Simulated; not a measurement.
The calculation used an electronic-structure code, DFT PBE, scalar-relativistic, plane waves, PAW. Settings: cutoff 420 eV, Γ-centred meshes spaced at most about 0.3 Å⁻¹, and about 0.25 Å⁻¹ or finer for metals (2π included), Gaussian smearing. No spin polarisation.

These are static total energies at zero pressure.

**Question.** Order these relaxed structures of GaSe₃ by energy, lowest first, with the energy over the lowest of them.
A.

```cif
data_structure
_symmetry_space_group_name_H-M 'Im-3m'
_symmetry_Int_Tables_number 229
_cell_length_a 5.6097
_cell_length_b 5.6097
_cell_length_c 5.6097
_cell_angle_alpha 90.000
_cell_angle_beta 90.000
_cell_angle_gamma 90.000
_cell_volume 176.53
loop_
_atom_site_label
_atom_site_type_symbol
_atom_site_symmetry_multiplicity
_atom_site_Wyckoff_symbol
_atom_site_fract_x
_atom_site_fract_y
_atom_site_fract_z
_atom_site_occupancy
Ga1 Ga 2 a 0.00000 0.00000 0.00000 1
Se1 Se 6 b 0.50000 0.00000 0.00000 1
```

B.

```cif
data_structure
_symmetry_space_group_name_H-M 'Fm-3m'
_symmetry_Int_Tables_number 225
_cell_length_a 6.8851
_cell_length_b 6.8851
_cell_length_c 6.8851
_cell_angle_alpha 90.000
_cell_angle_beta 90.000
_cell_angle_gamma 90.000
_cell_volume 326.38
loop_
_atom_site_label
_atom_site_type_symbol
_atom_site_symmetry_multiplicity
_atom_site_Wyckoff_symbol
_atom_site_fract_x
_atom_site_fract_y
_atom_site_fract_z
_atom_site_occupancy
Ga1 Ga 4 a 0.00000 0.00000 0.00000 1
Se1 Se 4 b 0.50000 0.00000 0.00000 1
Se2 Se 8 c 0.25000 0.75000 0.75000 1
```

**Answer.** A (0 meV/atom), B (405 meV/atom). Forms: A Im-3m; B BiF3 (D0_3) type, Fm-3m. Counting Se atoms around Ga (those within 1.25 times the shortest such distance or 1.15 times the sum of covalent radii, 1.27 where that leaves under three; a plus sign parts nearer from farther groups; the shortest distance is added where it exceeds 1.18 times the sum of covalent radii): A has Ga 6; B has Ga 8+6 from 3.0 Å. Both come from invented guesses.

In Im-3m, Fm-3m an odd number of electrons in the primitive cell allows no gap without spin; a larger cell or a magnetic state could open one. Cells relaxed within their symmetry can be saddle points. Some types were kept out of the candidates beforehand, so the set may lack a known form.
